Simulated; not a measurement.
Level of theory: DFT PBE, scalar-relativistic, plane waves, PAW. All cells share a 420 eV cutoff and Γ-centred k meshes spaced about 0.3 Å⁻¹ or finer (0.25 for metals, 2π included). No spin polarisation.

Relaxed structures of Cd3In3O2, with energies over the first row. Coordination counts Cd or In atoms around O (for each partner element, those within 1.25 times its shortest distance or 1.15 times the sum of covalent radii, where it is the nearest in units of that sum or under 1.3).

| # | form | sites | V (Å³/atom) | coordination | ΔE (meV/atom) |
| --- | --- | --- | --- | --- | --- |
| 1 | P-3m1 | Cd 2d, 1b; In 1a, 2d; O 2d | 20.7 | O 4 | 0 |
| 2 | P-4m2 | Cd 2g, 1c; In 2g, 1d; O 1a, 1b | 22.3 | O 4 | 180 |

A further structure, relaxed alike:

Space group P-3m1 (No. 164). a = 3.376 Å, b = 3.376 Å, c = 16.412 Å, α = 90.00°, β = 90.00°, γ = 120.00°
```csv
atom,site,symmetry,x,y,z
Cd,1a,-3m.,0.0000,0.0000,0.0000
Cd,2d,3m.,0.3333,0.6667,0.1696
In,2d,3m.,0.3333,0.6667,0.6727
In,1b,-3m.,0.0000,0.0000,0.5000
O,2d,3m.,0.3333,0.6667,0.9156
```

Question: Place it among the others.

Answer: It falls between rows 1 and 2, 121 meV/atom above row 1, with space group P-3m1 (No. 164) and 20.2 Å³/atom. Counting Cd or In atoms around O, this cell has O 6 and row 1 has O 4. Cd on a site of symmetry -3m has 6 O at 2.39 Å and 12 Cd at 3.38–3.40 Å; Cd on a site of symmetry 3m has 3 O at 2.40 Å, 3 In at 3.24 Å and 9 Cd at 3.38–3.40 Å; around In on a site of symmetry 3m lie 3 Cd at 3.24 Å, 9 In at 3.38–3.44 Å and 1 O at 3.99 Å; O has 6 Cd at 2.39–2.40 Å, 9 O at 3.38–3.39 Å and 1 In at 3.99 Å; 1 more site not described.

In P-3m1 at 20.7 Å³/atom, P-3m1 at 20.2 Å³/atom, P-4m2 an odd number of electrons in the primitive cell allows no gap without spin; a larger cell or a magnetic state could open one. Trial moments fell under 0.15 μB along the way in P-3m1 and P-4m2; another start might hold them. With atoms moved at random, row 1 came back. Row 2 and the further cell had no clear such test and can be saddle points.

Wall times, where recorded: PBE single point (6 runs, 8 atoms), 7.3 to 21 s each on one thread; PBE cell relaxation (3 runs, 8 atoms), 46 s to 3.7 min each on one thread; PBE phonon run, 18 min on 3 threads. They ran on Intel Xeon 6975P-C (Granite Rapids). Launch command of the longest: `dft run input.yaml --threads 3 --pin off --max-ram 7680MiB --backend cpu --events-out ev --progress --plain --runs-dir out`. This isn't a like-for-like benchmark. The hosts were shared, so the times are rough. The program was a development build.
